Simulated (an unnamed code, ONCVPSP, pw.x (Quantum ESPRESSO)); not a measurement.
**Mg (Z = 12): does the ONCV potential hold in the solid?**

| Item | Value |
| --- | --- |
| Element | Mg (Z = 12) |
| Generator | ONCVPSP 4.0.1.1 (patched build) |
| Type | optimised norm-conserving Vanderbilt (ONCV) |
| Functional | LDA (Perdew-Wang 92) |
| Relativity | scalar-relativistic |
| Frozen core | [He] |
| Valence charge | 10 |
| Reference configuration | 2s2 2p6 3s2 |
| Partial waves | 2s+3s: rc 1.20 bohr, ncon 4, nbas 7, qcut 9.4 1/bohr, 2 projectors; 2p: rc 1.20 bohr, ncon 3, nbas 7, qcut 13.9 1/bohr, local; d scattering state at 0.3 Ha: rc 1.25 bohr, ncon 4, nbas 9, qcut 8.6 1/bohr, 2 projectors, debl 1.5 Ha |
| Local potential | the p channel |
| Core correction | none |

Atomic tests: cutoffs needed: 63 Ha and 73 Ha (the cutoffs (Ha) at which the residual kinetic energy of the hardest occupied pseudo-wave falls to 1 and 0.1 mHa per electron); ghost test: no bound ghost flagged; GHOST(+) flags only above 600 eV; largest excitation error: -221 meV (all-electron minus pseudo) for 2s2 2p6 3s0 3p2, out of 4 test configurations.

Crystal test: bcc Mg in pw.x 7.5, no spin, 13³ k-points, Fermi–Dirac smearing 0.01 Ry, cutoffs 170/680 Ry. The reference is all-electron LAPW (unnamed code) with the same functional, mesh and smearing; V0 and B0 come from Birch–Murnaghan fits to the pressures at five volumes. Errors are pseudo minus all-electron; Δ is the rms difference of the E(V) curves that follow from these fits, minima aligned, over ±6 % about the mean V0. Mesh and smearing are coarse, so the numbers serve the comparison and aren't converged zero-temperature values; the lattice is a test structure that the element need not adopt.

```json
{"V (Å³/atom)": "20.498", "P all-electron (GPa)": "2.38", "P pseudo (GPa)": "4.02"}
{"V (Å³/atom)": "21.038", "P all-electron (GPa)": "1.20", "P pseudo (GPa)": "2.74"}
{"V (Å³/atom)": "21.577", "P all-electron (GPa)": "0.17", "P pseudo (GPa)": "1.61"}
{"V (Å³/atom)": "22.116", "P all-electron (GPa)": "-0.75", "P pseudo (GPa)": "0.62"}
{"V (Å³/atom)": "22.656", "P all-electron (GPa)": "-1.55", "P pseudo (GPa)": "-0.25"}
```

All-electron: a0 = 3.513 Å (V0 = 21.67 Å³/atom), B0 = 38.2 GPa.

Pseudopotential: mean pressure error (GPa): +1.46; a0 (Å): 3.557; a0 error (%): +1.25; B0 error (%): -6.9; Δ (meV/atom): 6.6. This is a poor potential for the solid.

**Question.** At the middle volume, how do free energy and pressure move when the wave cutoff is lowered (ecutrho kept at four times it)?

**Answer.**

```
cutoff (Ry)  shift of F (meV/atom)  shift of P (GPa)
         76               +12608.5           -336.88
        102                +1638.2            -71.31
        136                  +55.6             -4.26
```

Input at the middle volume:

```
&control
  calculation='scf', prefix='x', pseudo_dir='./', outdir='./tmp', tstress=.true., disk_io='none'
/
&system
  ibrav=0, nat=1, ntyp=1, ecutwfc=170, ecutrho=680, nbnd=12,
  occupations='smearing', smearing='fd', degauss=0.01
/
&electrons
  conv_thr=1e-09, mixing_beta=0.4, electron_maxstep=70
/
ATOMIC_SPECIES
Mg 1.0 Mg.UPF
CELL_PARAMETERS angstrom
  -1.75378771 1.75378771 1.75378771
  1.75378771 -1.75378771 1.75378771
  1.75378771 1.75378771 -1.75378771
ATOMIC_POSITIONS crystal
Mg 0.0000 0.0000 0.0000
K_POINTS automatic
13 13 13 0 0 0
```

```bash
pw.x < Mg.scf.in > Mg.scf.out
```

Lines of the output:

```
Message from routine setup:
     using ibrav=0 with symmetry is DISCOURAGED, use correct ibrav instead
     lattice parameter (alat)  =       5.7403  a.u.
     unit-cell volume          =     145.6088 (a.u.)^3
     number of electrons       =        10.00
     number of Kohn-Sham states=           12
     kinetic-energy cutoff     =     170.0000  Ry
     charge density cutoff     =     680.0000  Ry
     scf convergence threshold =      1.0E-09
     Exchange-correlation= SLA  PW   NOGX NOGC
     number of k points=    84  Fermi-Dirac smearing, width (Ry)=  0.0100
     iteration #  1     ecut=   170.00 Ry     beta= 0.40
     total energy              =    -124.23664057 Ry
     estimated scf accuracy    <       0.00393445 Ry
     iteration #  2     ecut=   170.00 Ry     beta= 0.40
     total energy              =    -124.23637438 Ry
     estimated scf accuracy    <       0.00124751 Ry
     iteration #  3     ecut=   170.00 Ry     beta= 0.40
     total energy              =    -124.23641520 Ry
     estimated scf accuracy    <       0.00002948 Ry
     iteration #  4     ecut=   170.00 Ry     beta= 0.40
     total energy              =    -124.23641820 Ry
     estimated scf accuracy    <       0.00000007 Ry
     iteration #  5     ecut=   170.00 Ry     beta= 0.40
     total energy              =    -124.23641823 Ry
     estimated scf accuracy    <       0.00000002 Ry
     iteration #  6     ecut=   170.00 Ry     beta= 0.40
     the Fermi energy is     5.8817 ev
!    total energy              =    -124.23641823 Ry
     estimated scf accuracy    <          1.6E-10 Ry
     smearing contrib. (-TS)   =      -0.00204695 Ry
     The total energy is F=E-TS. E is the sum of the following terms:
     one-electron contribution =    -101.33452573 Ry
     hartree contribution      =      48.36347420 Ry
     xc contribution           =     -16.35931411 Ry
     ewald contribution        =     -54.90400565 Ry
     convergence has been achieved in   6 iterations
          total   stress  (Ry/bohr**3)                   (kbar)     P=       16.14
     Message from routine punch:
     Nothing written, as per user request (disk_io='none')
```

The run at the middle volume (84 k-points, 6 iterations) took about 53 s on one core of a shared host (Neoverse-V1, 32 threads, 247 GiB, load 12).
